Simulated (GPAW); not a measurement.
Runs of GPAW 26.7.0 on EuN. It takes space group Fm-3m (No. 225, cubic). Conventional cell: a = 5.014 Å, b = 5.014 Å, c = 5.014 Å, α = 90.00°, β = 90.00°, γ = 90.00°. Eu (site symmetry m-3m) has 6 N at 2.51 Å as nearest neighbours. N (site symmetry m-3m) is surrounded by 6 Eu at 2.51 Å. The cell comes from a database or a generator and needn't be the stable form of this composition.

| spin | U | fixed moment (μB) | gap on the mesh (eV) | pressure (GPa) | moment (μB) |
| --- | --- | --- | --- | --- | --- |
| collinear, ferromagnetic start | Eu f U = 7 eV | - | none | (b) | 6.00 |
| off | Eu f U = 7 eV | - | 0.82 | (a) | - |
| collinear, ferromagnetic start | Eu f U = 1.5 eV | - | none | 1.0 | 6.00 |
| collinear, random start | Eu f U = 7 eV | -7.14 | - | 7.3 | 7.14 |

Alike in all rows: task single point from a typed occupation; level r2SCAN+U; potentials or basis GPAW PAW data sets (gpaw-data 1.2.1), pw; cell as given; k mesh 7 × 7 × 7; cutoff (eV) 600; smearing gaussian 0.05 eV.

Q: Fill in the values left out.

A: (a) -5.6; (b) 7.9.

Caveats: the cutoff is short for stress and forces, so pressures can be off by a GPa or more; one-centre terms of the f shell are cut off; the PAW data sets were made with another functional, which shifts forces and pressure a little; spin-orbit coupling is left out, which moves the levels of the heavy elements; a cell with one magnetic atom can't hold antiferromagnetic order, which such compounds often take (some runs); an odd mesh through Γ misses points on the zone boundary, where band edges often lie (some runs); the total moment is fixed, so each spin has its own Fermi level (some runs).

A k mesh can miss the band edges, and the runs leave out spin-orbit coupling on Eu.

A gap of «none» marks a metal or a gap under the smearing width.

Runs at the PBE level aren't shown here.

Timing: 4 timed runs behind this (inputs of 2 atoms) took 61 s to 2.1 min of wall time each, on one thread of Intel Xeon 6975P-C (Granite Rapids) or Intel Xeon Platinum 8375C (Ice Lake). The hosts were shared, so the times are rough.
